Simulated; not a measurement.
Computed with DFT PBE, scalar-relativistic, plane waves, PAW. All cells share a 420 eV cutoff and Γ-centred k meshes spaced at most about 0.3 Å⁻¹ (about 0.25 or finer for metals, 2π included). No spin polarisation.

Each guess is relaxed in cell and atoms at zero pressure, on a coarse mesh first where it starts far from rest and then on a converged one. The steps can't lower the symmetry of the start, but it can rise. Energies are static (0 K, no zero-point motion).

Two unrelaxed guesses for Ir2Ru3:

A.

```
CELL_PARAMETERS angstrom
2.68540 0.00000 0.00000
-1.34270 2.32563 0.00000
0.00000 0.00000 21.95066
ATOMIC_POSITIONS crystal
Ru 0.33333 0.66667 0.05000
Ru 0.33333 0.66667 0.25000
Ru 0.33333 0.66667 0.45000
Ru 0.66667 0.33333 0.55000
Ru 0.66667 0.33333 0.75000
Ru 0.66667 0.33333 0.95000
Ir 0.33333 0.66667 0.65000
Ir 0.33333 0.66667 0.85000
Ir 0.66667 0.33333 0.15000
Ir 0.66667 0.33333 0.35000
```

B.

```
CELL_PARAMETERS angstrom
2.68987 0.00000 0.00000
-1.34494 2.32950 0.00000
0.00000 0.00000 21.87777
ATOMIC_POSITIONS crystal
Ru 0.33333 0.66667 0.60000
Ru 0.33333 0.66667 0.00000
Ru 0.33333 0.66667 0.40000
Ru 0.66667 0.33333 0.70000
Ru 0.66667 0.33333 0.30000
Ru 0.66667 0.33333 0.50000
Ir 0.33333 0.66667 0.80000
Ir 0.33333 0.66667 0.20000
Ir 0.66667 0.33333 0.90000
Ir 0.66667 0.33333 0.10000
```

Question: Where do they end, and which end is lower?

Answer: A ends lower, by 24 meV/atom. A: P6_3/mmc at 13.7 Å³/atom → P6_3/mmc at 14.1 Å³/atom; B: P-6m2 at 13.7 Å³/atom → P-6m2 at 14.1 Å³/atom. Counting all near atoms (those within 1.25 times the shortest distance at each site), the end of A and the end of B both have Ru 12, Ir 12. End of A. Conventional cell: a = 2.736 Å, c = 21.692 Å. Around Ru on a site of symmetry 3m lie 9 Ru at 2.62–2.74 Å and 3 Ir at 2.71 Å; Ru on a site of symmetry -6m2 is surrounded by 6 Ir at 2.69 Å and 6 Ru at 2.74 Å; Ir is surrounded by 6 Ru at 2.69–2.71 Å and 6 Ir at 2.74 Å. End of B. Conventional cell: a = 2.734 Å, c = 21.743 Å. Around Ru on a site of symmetry 3m lie 12 Ru at 2.64–2.73 Å; Ru on a site of symmetry -6m2 is surrounded by 6 Ir at 2.68 Å and 6 Ru at 2.73 Å; Ir on its first site has 3 Ru at 2.69 Å and 9 Ir at 2.73–2.76 Å; 3 more sites not described.

Shaken at random and relaxed again, the end of A came back. Shaken at random and relaxed again, the end of B came back. The k mesh leaves some 4 meV/atom of noise in the energy of each metallic cell. These runs have no spin–orbit coupling, which can matter for Ir.
